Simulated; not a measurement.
F in rocksalt MgO: two kinds of site compared

Calculated with an electronic-structure code (density functional theory, PAW, plane waves); no spin–orbit coupling unless a column names it. Supercells of about 64 atoms, the single k point (¼, ¼, ¼) without its symmetry partners; each charge state relaxed with PBEsol, HSE06 on those atoms; monopole and alignment terms included (assumed dielectric constant 9.8). The valence top and gap of the host come from its small cell on a dense mesh, with the band extrema sought between the mesh points, lined up by the mean potential; the HSE06 gap is 6.46 eV. E₀ is the formation energy against the elements with the Fermi level at the valence top. One formula unit forms from the elements with ΔH = -5.60 eV.

```csv
site,change in Mg atoms,change in O atoms,charge q,E₀ (eV),moment (μB),nearest atoms at the end (Å)
F started in the widest void,0,0,+1,-1.30,0 (no spin),"Mg 2.09, Mg 2.09, Mg 2.19, Mg 2.21"
F started in the widest void,0,0,0,2.28,1.0,"Mg 1.86, Mg 1.87, Mg 1.87, O 1.88"
F started in the widest void,0,0,−1,4.83,0 (no spin),"Mg 1.88, Mg 1.88, Mg 1.88, Mg 1.88"
F started on an O site,0,-1,+1,-3.55,0 (no spin),"Mg 2.20, Mg 2.20, Mg 2.20, Mg 2.20"
```

With Δμ(Mg) + Δμ(O) = ΔH, both Δμ ≤ 0, a state costs E = E₀ − ΣΔn·Δμ + q·E_F. The potential of F shifts all rows alike, so it doesn't bear on the site.

At the Mg-rich limit (Δμ(Mg) = 0.00, Δμ(O) = -5.60 eV) with the Fermi level at 0.85 of the gap (5.49 eV), which site wins among these states?

F started on an O site, q = +1: -3.66 eV; F started in the widest void, q = −1: -0.66 eV. The first lies 3.00 eV below the second.

At the O-rich limit (Δμ(Mg) = -5.60, Δμ(O) = 0.00 eV) with the Fermi level at mid-gap (3.23 eV), which site wins among these states?

F started on an O site, q = +1: -0.32 eV; F started in the widest void, q = −1: 1.60 eV. The first lies 1.92 eV below the second.

States whose charge sits in a host band, or whose spin is in doubt, are left out. One k point without its symmetry partners, a small cell and PBEsol atoms leave errors of several tenths of an eV. Sites or charges missing from the table could lie lower, so a margin could be narrower or wider. A negative energy means that the potential of F must lie below its element's, or that the Fermi level can't stay there.

Fluorine takes the oxygen site under both conditions because fluoride resembles oxide in size and bonding to Mg, whereas a fluoride ion in the void is squeezed against cations at 1.88 Å. With one less negative charge than the oxide it replaces, substitutional fluoride is a donor, while interstitial fluoride acts as an acceptor. The preference is therefore not general: oxygen-rich conditions and a high Fermi level both favour the interstitial, and together they would reverse the order among these states.

The neutral void-started state is never the lowest of its three charge states, which points to negative-U behaviour driven by relaxation. Its O neighbour at 1.88 Å is too distant for a normal O–F single bond and suggests a hole shared in a weak two-centre bond. In the positive state, the Mg distances approach those of substitutional fluorine, so F has probably displaced a lattice oxygen, perhaps into a peroxide-like pair. With only the positive state computed on the oxygen site, the donor's depth remains undetermined.

Time and hardware: 9 of the runs behind this (HSE06 single point; inputs of 2 to 65 atoms) took 3.9 s to 3.8 min of wall time each (median 19 s), on 2 to 8 threads of AMD EPYC 7R13 or Arm Neoverse V2, plus one NVIDIA GB200 or GB300 or H100 GPU for 6 of the runs. The machines were shared, so the times are rough. The program was a development build.
